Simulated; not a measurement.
input.yaml

```yaml
crystal:
  lattice:
    - [0.0, 2.1945134628, 2.1945134628]
    - [2.1945134628, 0.0, 2.1945134628]
    - [2.1945134628, 2.1945134628, 0.0]
  atoms:
    - { symbol: Zr, position: [0.0, 0.0, 0.0] }
hamiltonian:
  xc: blyp
  pseudopotentials:
    kind: paw
    paw:
      Zr: "pseudopotentials/Zr.paw"
basis:
  ecutwfc: 420
  fft_grid_basis: typed
kpoints:
  mp_grid: { grid: [13, 13, 13], shift: [0, 0, 0] }
magnetization:
  spin_polarized: false
scf:
  occupations: { method: fermi_dirac, width: 0.1 }
  lower_state_search: "off"
output:
  stress: true
```

Terminal output

```
Engine: dft, x86_64-unknown-linux-gnu
Pseudopotentials: kind: paw
Pseudopotential: Zr, paw, valence charge 12, recommended cutoff 420 eV (normal) 
Functional definition: BLYP
  parameter beta = 0.0042
  parameter a = 0.04918
  parameter b = 0.132
  parameter c = 0.2533
  parameter d = 0.349
  exchange = b88_x(beta = beta)
  correlation = lyp_c(a = a, b = b, c = c, d = d)
Crystal: 1 atoms, lattice volume = 21.137 Å³
Basis set: ecut = 420 eV, 411 PW (Γ), exchange–correlation on 48×48×48 points (8 copies of the dense FFT grid, shifted against one another)
Bands: 10, of which v1, the nominal top of the filled ones, is band 6 counted from 1 (5 counted from 0)
Symmetry: 48 space group operations
Space group: Fm-3m (ITA 225), of the structure as read, at distance tolerance 2.8e-5 Å
k-points: 84 of 2197
Non-local potential: Zr, projectors of the file, l = 0: 3, l = 1: 2, l = 2: 2, l = 3: 2
PAW form: soft (Blöchl's): semilocal exchange-correlation on the pseudo side does not see the compensation charge
PAW frozen core: Zr, regenerated for the run's functional, and the local potential with it (the file was generated under x = pbe(κ = 0.804, μ = 0.2195149727645171), c = pbe(β = 0.06672455060314922))
PAW one-centre angular grid: Zr, 590 points (default); XC on 64 Gauss nodes
Initial density: superposition of atomic densities (neutral atoms: chi_scale 0, normalization atom), corrected by the library's trained network
Initial wavefunctions: pseudopotential atomic-orbital guess
Functional: x = b88, c = lyp
SCF iter   1: F=—  HF=-4196.368810 eV  |F-HF|=—  |Δ(HF+E_count)|=         —  Δρ=7.01e-3  dr2=1.15e-2  ethr=1.77e-3  ⟨swp⟩=5.0  Hψ=4705  notcnv=0
SCF iter   2: F=—  HF=-4196.367279 eV  |F-HF|=—  |Δ(HF+E_count)|=   1.53e-3  Δρ=4.13e-3  dr2=3.89e-3  ethr=9.60e-5  ⟨swp⟩=1.0  Hψ=1512  notcnv=0
SCF iter   3: F=—  HF=-4196.367273 eV  |F-HF|=—  |Δ(HF+E_count)|=   5.43e-6  Δρ=5.82e-4  dr2=2.96e-5  ethr=3.24e-5  ⟨swp⟩=2.1  Hψ=1305  notcnv=0
SCF iter   4: F=—  HF=-4196.367293 eV  |F-HF|=—  |Δ(HF+E_count)|=   1.95e-5  Δρ=1.67e-4  dr2=3.21e-6  ethr=2.47e-7  ⟨swp⟩=2.1  Hψ=1353  notcnv=0
iter 5 did not close the SCF: its close was put off for the readings that it lacked (scf_convergence_deferred on its scf_iter line)
SCF iter   5: F=-4196.367292 eV  HF=-4196.367292 eV  |F-HF|=4.42e-8  |Δ(HF+E_count)|=   1.29e-6  Δρ=2.80e-5  dr2=7.59e-8  ethr=2.67e-8  ⟨swp⟩=2.2  Hψ=1244  notcnv=0
SCF iter   6: F=-4196.367292 eV  HF=-4196.367292 eV  |F-HF|=6.91e-11  |Δ(HF+E_count)|=   2.65e-8  Δρ=1.74e-6  dr2=3.06e-10  ethr=6.33e-10  ⟨swp⟩=2.4  Hψ=2927  notcnv=0
SCF 1 converged in 6 iterations: F = -4196.367292 eV  dr2 = 3.06e-10
SCF converged after 6 iterations
Free energy (F): -4196.367292 eV
Harris-Foulkes:  -4196.367292 eV  (|F-HF|=6.91e-11)
Internal energy: -4196.321994 eV  (E = F + TS)
E sigma→0 (E₀):  -4196.344643 eV
Entropy (-TS):   -0.045298 eV (-45.298 meV/atom)
Fermi energy:    16.054709 eV
--- Per-component energies (eV) ---
  E_band       = -70.475346
  E_kinetic    = 336.559370
  E_local      = -584.021920  (includes V_loc(G=0)·N_el)
  E_nonlocal   = 81.575620
  E_hartree    = 182.415770
  E_xc         = -159.792699
  E_vxc        = -188.521495  (∫ρ·V_xc dr)
  E_paw        = -2970.104473  (= ΣΔE_a)
  E_vpaw       = -80.898125  (= ΣTr[D̂ρ^β])
  E_aug_tail   = 0.000028  (compensation charges beyond the density's cutoff)
  E_ewald      = -1083.034588
  E_core_change = 0.080898  (= ΣΔE_core)
  E_smearing   = -0.045298  (= −TS)
  E_closure    = 0.000000  (closes the sum)
  Σ components = -4196.367292   (vs F -4196.367292, Δ=0.00e0)
--- Stress (GPa, compression-positive) ---
       13.598439       0.000000       0.000000
       -0.000000      13.598439       0.000000
        0.000000       0.000000      13.598439
  P = ⅓ Tr σ = 13.5984 GPa (135.984 kbar)
```

Timing: the BLYP equation of state behind this took 1.1 s on 2 threads (processor not recorded). The program was a development build.
